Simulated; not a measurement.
These are results of an electronic-structure code, DFT PBE, scalar-relativistic, plane waves, PAW, not measurements. Each cell gets a short relaxation within its symmetry: 420 eV, a coarse mesh through Γ, smearing of 0.2 eV, at most 16 steps to 0.08 eV/Å and 0.8 GPa. No spin polarisation. Energies are free energies per atom, good to about 0.1 eV/atom between metallic cells, end volumes are rough, and groups of ends are read at 0.1 Å.

Two trial cells of ZrSi₇, not yet relaxed:

A.

```yaml
crystal:
  lattice:
    - [4.90000, 0.00000, 0.00000]
    - [-2.45000, 4.24352, 0.00000]
    - [0.00000, 0.00000, 5.66000]
  atoms:
    - { symbol: Zr, position: [0.00000, 0.00000, 0.00000] }
    - { symbol: Si, position: [0.50000, 0.00000, 0.27000] }
    - { symbol: Si, position: [0.50000, 0.50000, 0.27000] }
    - { symbol: Si, position: [0.00000, 0.50000, 0.27000] }
    - { symbol: Si, position: [0.50000, 0.00000, 0.73000] }
    - { symbol: Si, position: [0.50000, 0.50000, 0.73000] }
    - { symbol: Si, position: [0.00000, 0.50000, 0.73000] }
    - { symbol: Si, position: [0.00000, 0.00000, 0.50000] }
```

B.

```yaml
crystal:
  lattice:
    - [2.41988, -4.05840, 0.00000]
    - [2.41988, 4.05840, 0.00000]
    - [-0.43882, 0.00000, 6.49396]
  atoms:
    - { symbol: Zr, position: [0.00000, 0.00000, 0.50000] }
    - { symbol: Si, position: [0.79566, 0.38578, 0.76581] }
    - { symbol: Si, position: [0.61422, 0.20434, 0.23419] }
    - { symbol: Si, position: [0.20434, 0.61422, 0.23419] }
    - { symbol: Si, position: [0.38578, 0.79566, 0.76581] }
    - { symbol: Si, position: [0.00000, 0.00000, 0.00000] }
    - { symbol: Si, position: [0.50000, 0.00000, 0.00000] }
    - { symbol: Si, position: [0.00000, 0.50000, 0.00000] }
```

**Question.** Compare their energies before and after the relaxation.

**Answer.** As given, A is lower by 2.80 eV/atom. Relaxed, A is lower by 0.24 eV/atom, so the order holds. A goes from P6/mmm at 14.7 Å³/atom to P6/mmm at 15.4 Å³/atom and gains 0.14 eV/atom. B goes from C2/m at 15.9 Å³/atom to Cmmm at 16.6 Å³/atom and gains 2.69 eV/atom. The closest pair in A goes from Si–Si at 2.45 Å to Si–Si at 2.46 Å. The closest pair in B goes from Si–Si at 1.70 Å to Si–Si at 2.37 Å. At the end: counting Si atoms around Zr (those within 1.25 times the shortest such distance or 1.15 times the sum of covalent radii, 1.27 where that leaves under three; a plus sign parts nearer from farther groups), A has Zr 2+12 and B has Zr 12+2. A holds Si–Si pairs (shortest 2.46 Å); B holds Si–Si nets (shortest 2.37 Å).

Run times: of two of the runs behind this (PBE cell relaxation; inputs of 8 atoms), the shorter took 6.4 s of wall time and the longer 29 s, on one thread of AMD EPYC 9R45 (Zen 5). Launch command: `dft run input.yaml --threads 1 --pin off --max-ram 2560MiB --backend cpu --events-out ev --progress --plain --runs-dir out`. The hosts were shared, and the program was a development build.
